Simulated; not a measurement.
## Two states of FeAg$_{2}$S$_{4}$

```
Ag S Fe
1.0
    -0.00843    5.71457    0.00073
     5.71274   -0.00843    0.00827
     2.84463    2.85241   -5.20390
Ag S Fe
2 4 1
Direct
  0.01836 0.95574 0.04442
  0.77476 0.24682 0.49850
  0.31856 0.39215 0.76311
  0.56915 0.15463 0.24853
  0.90736 0.84230 0.73523
  0.09367 0.57576 0.29018
  0.50456 0.53945 0.96142
```

The numbers come from plane-wave PAW DFT: PBE, with U_eff = 1.71 eV on Fe d (all-electron-ortho-atomic projectors), 420 eV, 4×4×4 Γ-centred k points, fermi-dirac occupations (width 0.1 eV). Nothing was relaxed.

State A: no moments (no spin polarisation). State B: Fe7 up (collinear spin).

Task: Which state is lower, and how do they differ?

Result: State B is lower by 201.5 meV an atom at zero smearing; in free energy at this smearing B lies -199.1 meV an atom from A.

```
state  free energy (meV/atom)  largest moment in a small sphere (μB)  net moment (μB/cell)  gap on mesh (eV)  pressure (GPa)  largest force (eV/Å)
    A                   199.1                                   0.00                  0.00             metal            -4.9                  5.19
    B                     0.0                                   3.33                  2.67             metal            -1.9                  4.39
```

Origin: a cell with a point defect, so it need not be a known compound. Caveats: another magnetic order, which this cell may not hold, can open a gap; the k mesh is coarse if the cell is a metal; atoms or cell far from equilibrium.

Run times: of two timed runs behind this (inputs of 7 atoms), the shorter took 57 s of wall time and the longer 86 s, on one thread (processor not recorded). The program was a development build.
